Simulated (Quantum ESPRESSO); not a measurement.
Crystal: PtS.

```
Pt S
1.0
     3.52876    0.00000    0.00000
    -1.76438    3.05600    0.00000
     0.00000    0.00000    3.44390
Pt S
1 1
Direct
  0.00000 0.00000 0.00000
  0.66667 0.33333 0.50000
```

The cell comes from a database or a generator and needn't be the stable form of this composition.

Base run:

```yaml
Program: Quantum ESPRESSO 7.5
Functional: PBE
Potentials_or_basis: PseudoDojo 0.4.1 SR LDA standard
Cutoff: 1034 eV
Density_cutoff: 4136 eV
k_mesh: 6 × 6 × 6
Occupations: gaussian, width 0.05 eV
Spin: collinear spin, ferromagnetic start
Starting_moments: "[2.0, 0.0] μB"
Hubbard_terms: Pt d U = 6 eV
```

Its results: band gap on the k mesh none (metal or under the smearing width); pressure -11.3 GPa; net moment 0.00 μB per cell.

After a change of settings the same cell gave: band gap on the k mesh none (metal or under the smearing width); pressure -8.8 GPa; net moment 0.00 μB per cell. Which change was it?
A. functional from PBE to RPBE
B. functional from PBE to PBEsol
C. functional from PBE to LDA
D. functional from PBE to PW91

A.

RPBE binds less tightly than PBE, so the same cell stands under more pressure.

Caveats: the potentials were made for another functional, which shifts forces and pressure.

Timing: 6 timed runs behind this (inputs of 2 atoms) needed 21 to 28 s of wall time each (median 24 s), on 2 MPI ranks of Arm Neoverse V2. Among them: LDA+U single point, 21 s; PBE+U single point, 24 s; RPBE+U single point, 24 s; PW91+U single point, 27 s; PBEsol+U single point, 28 s. Each time covers all that its run computed. The hosts were shared with other jobs.
